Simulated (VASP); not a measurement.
# Y (an interface model) in VASP: settings compared

The runs below take Y (an interface model) through single point, relaxation of cell and atoms, with PBE, PBE+D3(BJ).

Everything below comes from runs of VASP 6.6.1. Logs are shortened: lines on timing, memory, paths and dates and some standing lists are left out, and cuts for length are marked.

### Step 1. The crystal as given

The cell holds a interface, 8 atoms: a = 3.645 Å, b = 3.645 Å, c = 22.823 Å, α = 90.00°, β = 90.00°, γ = 120.00°.

The cell was built by a generator and needn't be a form met in nature.

### Step 2. Single point, PBE

INCAR

```
SYSTEM = Y
ALGO = Normal ; EDIFF = 1E-6
ENCUT = 520 ; GGA = PE
ISIF = 2 ; ISMEAR = 1
KPAR = 2 ; LASPH = .TRUE.
LCHARG = .FALSE. ; LREAL = .FALSE.
LWAVE = .FALSE. ; NBANDS = 54
NELM = 80 ; PREC = Accurate
SIGMA = 0.1
```

KPOINTS

```
k-points
0
G
  5 5 1
  0 0 0
```

POSCAR

```
Y                                       
1.0
    3.6446646000      0.0000000000      0.0000000000
   -1.8223323000      3.1563721800      0.0000000000
    0.0000000000      0.0000000000     22.8225599899
  Y             
     8
Direct
     0.0000000000000000    0.0000000000000000    0.0004779444444744
     0.3333330000000032    0.6666669999999968    0.1250000000000000
     0.0000000000000000    0.0000000000000000    0.2495220555555255
     0.3333330000000032    0.6666669999999968    0.3750000000000000
     0.6666669999999968    0.3333330000000032    0.5004779444444745
     0.3333330000000032    0.6666669999999968    0.6250000000000000
     0.6666669999999968    0.3333330000000032    0.7495220555555255
     0.3333330000000032    0.6666669999999968    0.8750000000000000
```

Potentials or basis: VASP PAW PBE potentials, release 64 (Y_sv).

Command:

```bash
> cat potpaw_PBE.64/Y_sv/POTCAR > POTCAR
> mpirun -np 2 vasp_std > vasp.out
```

OUTCAR:

```text
SYSTEM = Y
   EDIFF = 1E-6
   ENCUT = 520
   GGA = PE
   ISIF = 2
   ISMEAR = 1
   LASPH = .TRUE.
   LREAL = .FALSE.
   NELM = 80
   PREC = Accurate

 ion  position               nearest neighbor table
   1  0.000  0.000  0.000-   2 3.54   2 3.54   2 3.54   8 3.55   8 3.55   8 3.55
   2  0.333  0.667  0.125-   1 3.54   3 3.54   1 3.54   3 3.54   1 3.54   3 3.54
   3  0.000  0.000  0.250-   2 3.54   2 3.54   2 3.54   4 3.55   4 3.55   4 3.55
   4  0.333  0.667  0.375-   3 3.55   5 3.55   5 3.55   3 3.55   3 3.55   5 3.55
   5  0.667  0.333  0.500-   6 3.54   6 3.54   6 3.54   4 3.55   4 3.55   4 3.55
   6  0.333  0.667  0.625-   5 3.54   7 3.54   5 3.54   7 3.54   5 3.54   7 3.54
   7  0.667  0.333  0.750-   6 3.54   6 3.54   6 3.54   8 3.55   8 3.55   8 3.55
   8  0.333  0.667  0.875-   1 3.55   7 3.55   7 3.55   1 3.55   1 3.55   7 3.55

  LATTYP: Found a hexagonal cell.
 ALAT       =     3.6446646000
 C/A-ratio  =     6.2619095293

  Lattice vectors:

 A1 = (   3.6446646000,   0.0000000000,   0.0000000000)
 A2 = (  -1.8223323000,   3.1563721800,   0.0000000000)
 A3 = (   0.0000000000,   0.0000000000,  22.8225599899)

Analysis of symmetry for initial positions (statically):
=====================================================================
 Subroutine PRICEL returns:
 Original cell was already a primitive cell.

 Routine SETGRP: Setting up the symmetry group for a
 hexagonal supercell.

 Subroutine GETGRP returns: Found 24 space group operations
 (whereof  6 operations were pure point group operations)
 out of a pool of 24 trial point group operations.

The static configuration has the point symmetry C_3v.
 The point group associated with its full space group is D_6h.

Analysis of symmetry for dynamics (positions and initial velocities):
=====================================================================
 Subroutine PRICEL returns:
 Original cell was already a primitive cell.

 Routine SETGRP: Setting up the symmetry group for a
 hexagonal supercell.

 Subroutine GETGRP returns: Found 24 space group operations
 (whereof  6 operations were pure point group operations)
 out of a pool of 24 trial point group operations.

The dynamic configuration has the point symmetry C_3v.
 The point group associated with its full space group is D_6h.

[... 93 lines left out ...]
   NSW    =      0    number of steps for IOM
   IBRION =     -1    ionic relax: 0-MD 1-quasi-New 2-CG
   NFREE  =      0    steps in history (QN), initial steepest desc. (CG)
   ISIF   =      2    stress and relaxation
   ISYM   =      2    0-nonsym 1-usesym 2-fastsym
   POTIM  = 0.5000    time-step for ionic-motion
   TEBEG  =    0.0;   TEEND  =   0.0 temperature during run
   PSTRESS=    0.0 pullay stress
   NELECT =      88.0000    total number of electrons
   NUPDOWN=      -1.0000    fix difference up-down
   EMIN   =  10.00;   EMAX   =-10.00  energy-range for DOS
   EFERMI =   0.00;   METHOD = LEGACY
   ISMEAR =     1;   SIGMA  =   0.10  broadening in eV -4-tet -1-fermi 0-gaus
   EFERMI_NEDOS =   21; number of points for ismear=-14 and -15
   IALGO  =     38    algorithm
   IMIX   =      4    mixing-type and parameters
     AMIX     =   0.40;   BMIX     =  1.00
     AMIX_MAG =   1.60;   BMIX_MAG =  1.00
  volume/ion in A,a.u.               =      32.82       221.47
  Fermi-wavevector in a.u.,A,eV,Ry     =   1.137188  2.148974 17.595013  1.293197
  Thomas-Fermi vector in A             =   2.273893
   LORBIT       =      0    0 simple, 1 ext, 2 COOP (PROOUT), +10 PAW based schemes
   GGA     = PE    functional components
   LHFCALC =     F    Hartree Fock is set to
   AEXX    =    0.0000 exact exchange contribution
   IVDW    =     0    specifies the selected vdW correction
   LEPSILON=     F    determine dielectric tensor
   LRPA    =     F    only Hartree local field effects (RPA)
 non-spin polarized calculation
 Methfessel and Paxton  Order N= 1 SIGMA  =   0.10
  energy-cutoff  :      520.00
  volume of cell :      262.55
 maximum number of plane-waves:      7088
 NGX is ok and might be reduce to    28
   NGX = 13   NGY = 13   NGZ = 85

 number of electron      88.0000004 magnetization

 Free energy of the ion-electron system (eV)
  ---------------------------------------------------
  ext. energy  EPLUGINS =         0.00000000
  ---------------------------------------------------
  free energy    TOTEN  =       -51.37065687 eV

  energy without entropy =      -51.35982585  energy(sigma->0) =      -51.36704653

 E-fermi :   3.0097     XC(G=0):  -9.4285

 val. band max:        2.9968523093   @ k =   0.2000  -0.0000   0.0000
 cond. band min:       3.0495228635   @ k =   0.2000   0.2000   0.0000
 fundamental gap:      0.0526705541
 Fermi energy:         3.0096727275

 k-point     1 :       0.0000    0.0000    0.0000
  band No.  band energies     occupation
      1     -39.7072      2.00000
      2     -39.7065      2.00000
      3     -39.6443      2.00000
      4     -39.6356      2.00000
      5     -39.6332      2.00000
      6     -39.6243      2.00000
[... 274 lines left out ...]
     53       3.9589     -0.00000
     54       4.0086     -0.00000

------------------------ aborting loop because EDIFF is reached ----------------------------------------

  FORCE on cell =-STRESS in cart. coord.  units (eV):
  Direction    XX          YY          ZZ          XY          YZ          ZX
  --------------------------------------------------------------------------------------
  -------------------------------------------------------------------------------------
  Total        0.0911813      0.0911813     -1.4802235      0.0000000      0.0000000      0.0000000
  in kB        0.5564243      0.5564243     -9.0329111      0.0000000      0.0000000      0.0000000
  external PRESSURE =      -2.6400208 kB  Pullay stress =       0.0000000 kB

 VOLUME and BASIS-vectors are now :
 -----------------------------------------------------------------------------
  energy-cutoff  :      520.00
  volume of cell :      262.55
      direct lattice vectors                 reciprocal lattice vectors
     3.644664600  0.000000000  0.000000000     0.274373669  0.158409709  0.000000000
    -1.822332300  3.156372180  0.000000000     0.000000000  0.316819419  0.000000000
     0.000000000  0.000000000 22.822559990     0.000000000  0.000000000  0.043816294

 POSITION                                       TOTAL-FORCE (eV/Angst)
 -----------------------------------------------------------------------------------
      0.00000      0.00000      0.01091         0.000000      0.000000      0.074634
     -0.00000      2.10425      2.85282        -0.000000      0.000000     -0.000000
      0.00000      0.00000      5.69473         0.000000     -0.000000     -0.074634
     -0.00000      2.10425      8.55846         0.000000      0.000000     -0.000000
      1.82233      1.05212     11.42219         0.000000      0.000000      0.074634
     -0.00000      2.10425     14.26410         0.000000     -0.000000     -0.000000
      1.82233      1.05212     17.10601        -0.000000      0.000000     -0.074634
     -0.00000      2.10425     19.96974        -0.000000      0.000000     -0.000000
 -----------------------------------------------------------------------------------
    total drift:                                0.002662     -0.001537      0.000000

  FREE ENERGIE OF THE ION-ELECTRON SYSTEM (eV)
  ---------------------------------------------------
  free  energy   TOTEN  =       -51.3706568724 eV

  energy  without entropy=      -51.3598258486  energy(sigma->0) =      -51.36704653
```

Wall time 49 s (2 MPI ranks of Intel Xeon 6975P-C (Granite Rapids), shared host); peak memory 0.36 GiB.

Results:

- Free energy: -51.3707 eV
- Pressure: -0.3 GPa
- Largest force: 0.075 eV/Å
- Band gap on the k mesh: none (metal or under the smearing width)

Forces on the atoms (eV/Å):
```
Y    0.000  0.000  0.075
Y    0.000  0.000  0.000
Y    0.000  0.000 -0.075
Y    0.000  0.000  0.000
Y    0.000  0.000  0.075
Y    0.000  0.000  0.000
Y    0.000  0.000 -0.075
Y    0.000  0.000  0.000
```

Caveat: the k mesh is coarse (spacing up to 0.40 Å⁻¹), so the values aren't converged.

(Part 1 of 2 ends here.)
